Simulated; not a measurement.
The calculation used DFT PBE, scalar-relativistic, plane waves, PAW. Settings: cutoff 420 eV, Γ-centred meshes spaced at most about 0.3 Å⁻¹, and about 0.25 Å⁻¹ or finer for metals (2π included), Gaussian smearing. No spin polarisation.

Temperature and zero-point effects are left out.

Two forms of La2SiF2 were relaxed alike.

1.

Space group P4/mmm (No. 123). a = 3.798 Å, b = 3.798 Å, c = 7.034 Å, α = 90.00°, β = 90.00°, γ = 90.00°
| atom | site | symmetry | x | y | z |
| --- | --- | --- | --- | --- | --- |
| La | 2h | 4mm | 0.5000 | 0.5000 | 0.2508 |
| Si | 1a | 4/mmm | 0.0000 | 0.0000 | 0.0000 |
| F | 2e | mmm. | 0.0000 | 0.5000 | 0.5000 |

2.

Space group I4/mmm (No. 139). a = 3.463 Å, b = 3.463 Å, c = 15.792 Å, α = 90.00°, β = 90.00°, γ = 90.00°
```tsv
atom	site	symmetry	x	y	z
La	4e	4mm	0.0000	0.0000	0.3712
Si	2a	4/mmm	0.0000	0.0000	0.0000
F	4e	4mm	0.0000	0.0000	0.2083
```

Question: Which form is favoured at zero pressure, and by what margin per atom?

Answer: Cell 1 is lower, by 125 meV/atom. Cell 1 has space group P4/mmm (No. 123), 20.3 Å³/atom and no gap on its mesh; cell 2 has space group I4/mmm (No. 139), 18.9 Å³/atom and no gap. The shortest distance is 2.58 Å (La–F) in cell 1 and 2.57 Å (La–F) in cell 2. The lower one is the more open, so pressure narrows the difference. In cell 1, La is surrounded by 4 F at 2.58 Å and 4 Si at 3.21 Å; Si has 8 La at 3.21 Å; F has 4 La at 2.58 Å and 4 F at 2.69 Å. In cell 2, around La lie 1 F at 2.57 Å, 4 F at 2.75 Å and 4 Si at 3.18 Å; around Si lie 8 La at 3.18 Å, 2 F at 3.29 Å and 4 Si at 3.46 Å; around F lie 1 La at 2.57 Å, 4 La at 2.75 Å, 4 F at 2.78 Å and 1 Si at 3.29 Å. Both come from invented guesses. The lowest form computed isn't among them: it has space group I4/mmm (No. 139), 20.4 Å³/atom and lies 90 meV/atom below the best shown.

Cells relaxed within their symmetry can be saddle points. Some candidate types were left out of the draw beforehand, so a known form may be missing.
